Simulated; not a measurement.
HfSn3Se8: rattling a relaxed structure

The cell was found from a structure generator's guess, not taken from experiment.

Level of theory: DFT PBE, scalar-relativistic, plane waves, PAW. Cutoff 420 eV; k points 6×6×6 on the computed 12-atom cell (Γ-centred); Gaussian smearing, width 0.01 eV; no spin polarisation.

The cell below (12 atoms, space group C2/m (No. 12)) is relaxed within its symmetry.

```
Hf Sn Se
1.0
     7.11021   -3.85594   -0.00413
     7.11021    3.85594   -0.00413
    -7.11466    0.00000    6.68328
Hf Sn Se
1 3 8
Cartesian
  0.0000 0.0000 0.0000
  -0.0022 1.9280 3.3396
  -0.0022 -1.9280 3.3396
  7.1102 0.0000 -0.0041
  8.7095 -1.9588 1.0907
  8.7044 0.0000 4.4832
  1.5807 0.0000 4.4545
  8.7095 1.9588 1.0907
  -1.6037 1.9588 5.5844
  -1.5986 0.0000 2.1918
  5.5251 0.0000 2.2205
  -1.6037 -1.9588 5.5844
```

For the test it was strained at random (σ = 1.5 % a component), the atoms were moved at random (σ = 0.05 Å), and all was relaxed again on a coarse 4×4×4 mesh (in the run’s order of axes) with 0.20 eV smearing, with no symmetry imposed.

No dispersion correction is applied, so the spacing and binding between layers, chains or molecules are poorly described. These runs have no spin–orbit coupling, which can matter for Hf.

**Question.** Is the structure stable against such a distortion?

**Answer.** It returns, within 1 meV/atom of the unmoved cell on that mesh and with the same symmetry when read at 0.1 Å (P1 at 0.01 Å, so small strains and shifts remain). No instability shows in this cell; modes of other wave vectors, which need another repeat, aren't tested.

Wall times with 12 atoms in the input, where recorded: PBE single point, 16 s; PBE cell relaxation (2 runs), 1.8 to 5.3 min each. They ran on 4 threads of Intel Xeon Platinum 8259CL (Skylake/Cascade Lake). Launch command: `dft run input.yaml --threads 4 --pin off --max-ram 8192MiB --backend cpu --events-out ev --progress --plain --runs-dir out`. This isn't a like-for-like benchmark. The hosts were shared, so the times are rough. The program was a development build.
